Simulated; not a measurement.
## Relaxing zirconium (A15)

Level of theory: DFT, revPBE, plane waves (420 eV) with PAW, scalar-relativistic. (PAW data from PBE, frozen cores regenerated.)

k-point mesh 5×5×5, Fermi-Dirac smearing 0.1 eV, no spin polarisation. Cell and atoms relax.

Starting structure:

```
Zr
1.0
     5.71078    0.00000    0.00000
     0.00000    5.71078    0.00000
     0.00000    0.00000    5.71078
Zr
8
Direct
  0.00000 0.00000 0.00000
  0.50000 0.50000 0.50000
  0.25000 0.00000 0.50000
  0.75000 0.00000 0.50000
  0.50000 0.25000 0.00000
  0.50000 0.75000 0.00000
  0.00000 0.50000 0.25000
  0.00000 0.50000 0.75000
```

Q: The pressure at the start is 0.9 GPa. By how much does the volume change?

A: From 23.28 to 23.54 Å³ per atom, 1.1 %. The final cell has a = 5.732 Å.

Q: How much energy does the relaxation gain?

A: 0.7 meV per atom.

Path of the relaxation (the plane waves are chosen anew near the end, which can shift the energy a little):

```tsv
step	E − E(final) (meV/atom)	V (Å³/atom)	P (GPa)	max force (eV/Å)
0	0.72	23.281	0.91	0.000
1	0.02	23.541	-0.01	0.000
2	0.00	23.541	-0.01	0.000
```

Time and hardware: the revPBE relaxation behind this (8 atoms in its input) took 5.7 s of wall time on 4 threads of Arm Neoverse V2, with a peak memory of 0.62 GiB. Command: `dft run input.yaml --threads 4 --pin off --max-ram 8192MiB --backend cpu --events-out ev --progress --plain --runs-dir out`. The host was shared, and the program was a development build.
